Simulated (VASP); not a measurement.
Wanted: the native input for a VASP 6.6.1 run.

```
Task                   : single point
Functional             : PBE
Dispersion             : D3(BJ)
Potentials or basis    : VASP PAW PBE potentials, release 64 (Al, P)
Cutoff                 : 520 eV
k mesh                 : 9 × 9 × 1
Occupations            : gaussian, width 0.05 eV
Spin                   : no spin polarisation
Dipole correction      : yes
Further INCAR settings : ALGO = Normal; EDIFF = 1e-06; NBANDS = 11
```

The structure of AlP lies in POSCAR:

```
AlP
1.0
    3.9263063881      0.0000000000      0.0000000000
   -1.9631531940      3.4002810751      0.0000000000
    0.0000000000      0.0000000000     15.5087561536
Al P
1 1
Direct
    0.3333333333      0.6666666667      0.2584834086
    0.6666666667      0.3333333333      0.2579188144
```

The cell was built by a generator and needn't be a form met in nature.

The cell isn't the ideal one: the clean substrate in the cell of the map.

These files were run (other wordings do the same):

INCAR

```
PREC = Accurate
ENCUT = 520
EDIFF = 1E-6
ISMEAR = 0
SIGMA = 0.05
LREAL = False
LASPH = True
NELM = 100
ALGO = Normal
ISIF = 2
LWAVE = False
LCHARG = False
LDIPOL = True
IDIPOL = 3
DIPOL = 0.5 0.5 0.258
GGA = PE
IVDW = 12
NBANDS = 11
```

KPOINTS

```
Automatic mesh
0
Gamma
  9 9 1
```

Potentials or basis: VASP PAW PBE potentials, release 64 (Al, P).

The run is started by

```console
$ cat potpaw_PBE.64/Al/POTCAR potpaw_PBE.64/P/POTCAR > POTCAR
$ mpirun -np 1 vasp_std > vasp.out
```

Results of the run:

```yaml
Band_gap_on_the_k_mesh: 2.39 eV, indirect (least direct gap 2.67 eV)
Dispersion_energy_per_atom: -0.126 eV
```

Wall time 26 s on 1 thread of AMD EPYC 9R45 (Zen 5), with other jobs on the host, peak memory 0.28 GiB.
